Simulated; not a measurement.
# Electric field gradients in Hf3N4 under strain

The cell is a structure deposited in the COD, relaxed with PBE at fixed cell and then changed (z compressed by 2 %, ions relaxed).

```
CELL_PARAMETERS angstrom
-3.35050 3.35050 3.28349
3.35050 -3.35050 3.28349
3.35050 3.35050 -3.28349
ATOMIC_POSITIONS crystal
Hf 0.25000 0.62199 0.37199
Hf 0.37801 0.25000 0.62801
Hf 0.75000 0.87801 0.12801
Hf 0.12199 0.75000 0.87199
Hf 0.62500 0.37500 0.25000
Hf 0.87500 0.12500 0.75000
N 0.13954 0.13843 0.13850
N 0.86157 0.50007 0.00111
N 0.49993 0.00104 0.36150
N 0.99896 0.86046 0.49889
N 0.36046 0.49896 0.99889
N 0.63843 0.63954 0.63850
N 0.00007 0.36157 0.50111
N 0.50104 0.99993 0.86150
```

Atoms are numbered from 1 in the order listed; like atoms form one site, named after its first atom.

Computed with an electronic-structure code: DFT, PBE, plane waves and PAW, scalar-relativistic, 420 eV cutoff, Γ-centred 6×6×6 k-points, Fermi–Dirac smearing 0.02 eV.

Conventions: |V_zz| ≥ |V_yy| ≥ |V_xx|, η = (V_xx − V_yy)/V_zz, C_Q = eQV_zz/h. Directions are in the Cartesian axes of the cell vectors above, for the atom listed; none is given where the gradient is under 0.02 or η is above 0.95.

**Question.** What field gradients does the calculation give at each kind of site?

**Answer.** 

```
site  first atom          first shell  V_zz (10²¹ V/m²)     η  direction of V_zz (x, y, z)
 Hf1           1   8 N at 2.19–2.44 Å              26.2  0.31               1.00 0.00 0.00
 Hf5           5   8 N at 2.22–2.39 Å             18.43  0.00               0.00 0.00 1.00
   N           7  6 Hf at 2.19–2.44 Å              0.79  0.61               0.59 0.72 0.37
```

An axis of threefold or higher order runs through Hf5, so V_zz lies along it and η is zero.

Without spin–orbit coupling the gradients at and beside Hf can be off by some per cent, at some sites by more. With a gap of 0.9 eV on this mesh, small gradients can still move by 0.1 × 10²¹ V/m² or more as the k-mesh gets denser. At this changed cell the PBE pressure is 9 GPa.

The relaxation (5 steps) took 62 s of wall time (4 min of CPU time) and 1.1 GiB at its peak, on 4 threads of Arm Neoverse V1 (aarch64; 8 cores open to the job, memory cap 8.0 GiB, no GPU), a shared host with a load of 0.6 a core.
